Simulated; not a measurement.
## ZrCu from its elements: all-electron against pseudopotential results

```yaml
crystal:
  lattice:
    - [3.27060, 0.00000, 0.00000]
    - [0.00000, 3.27060, 0.00000]
    - [0.00000, 0.00000, 3.27060]
  atoms:
    - { symbol: Zr, position: [0.50000, 0.50000, 0.50000] }
    - { symbol: Cu, position: [0.00000, 0.00000, 0.00000] }
```

The cell comes from a relaxation on PAW files under the same functional, begun from a database entry that needn't be the ground state.

Computed with an electronic-structure code; functional PBE, scalar-relativistic. Settings: a Γ-centred 13×13×13 k mesh, Fermi–Dirac smearing of 0.05 eV, no spin polarisation. Methods: LAPW: all electrons, basis error target 0.5 meV/atom; PAW: frozen-core files, cutoff 420 eV.

The elements are taken as Cu fcc, Zr hcp, each relaxed on PAW files under the same functional and computed by the same method as the compound; zero-point and thermal terms are left out.

(1) What is the formation energy by LAPW, and how far do the other methods lie from it?

(2) Give the LAPW value for one formula unit in kJ/mol.

Results:

(1) -0.119 eV/atom; PAW 0.0 meV/atom. The compound is bound against these elements; other compounds of the system weren't compared.

(2) -0.119 eV/atom × 2 atoms × 96.485 kJ/(mol·eV) = -23.0 kJ/mol, at zero temperature and without zero-point motion.

Run times: of two timed runs behind this (inputs of 2 atoms), the shorter took 5.7 s of wall time and the longer 36 s, on one thread of Arm Neoverse V1. Launch command: `dft run input.yaml --threads 1 --pin off --max-ram 2048MiB --backend cpu --events-out ev --progress --plain --runs-dir out`. The hosts were shared, so the times are rough. The program was a development build.
